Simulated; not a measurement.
Input of a run:

File input.yaml:

```yaml
crystal:
  lattice:
    - [3.45552284, 0.0172776142, 0.0]
    - [-1.7127985672, 2.9839317529, 0.0]
    - [0.0, 0.0, 3.37241909]
  atoms:
    - { symbol: Co, position: [0.0, 0.0, 0.0], spin: 2.0 }
    - { symbol: S, position: [0.6666666667, 0.3333333333, 0.5] }
hamiltonian:
  xc: pbe
  pseudopotentials: { kind: paw }
magnetization:
  spin_polarized: true
kpoints:
  mp_grid: { grid: [7, 7, 6] }
scf:
  occupations: { method: fermi_dirac, width: 0.05 }
output:
  forces: true
  stress: true
  eigenvalues: true
```

Potentials or basis: built-in PAW.

The run is started by

```bash
$ dft run input.yaml --threads 2 --pin off --max-ram 5632MiB --backend cpu --events-out ev --progress --plain --runs-dir out
```

**Question.** What does it give for the band gap on the k mesh?

**Answer.** None (metal or under the smearing width).

**Question.** Predict the site moments.

**Answer.** Co +2.12; S +0.16 μB.

**Question.** Estimate the net moment.

**Answer.** 2.32 μB per cell.

Forces in eV/Å, atoms in the order of the input:
```
Co  -0.087 -0.017  0.000
S    0.087  0.017  0.000
```

Caveat: a cell with one magnetic atom can't hold antiferromagnetic order, which such compounds often take.

The PBE single point behind this (2 atoms in its input) took 16 s (wall time) on 2 threads of Arm Neoverse V2, with a peak memory of 0.41 GiB. The host was shared, and the program was a development build.
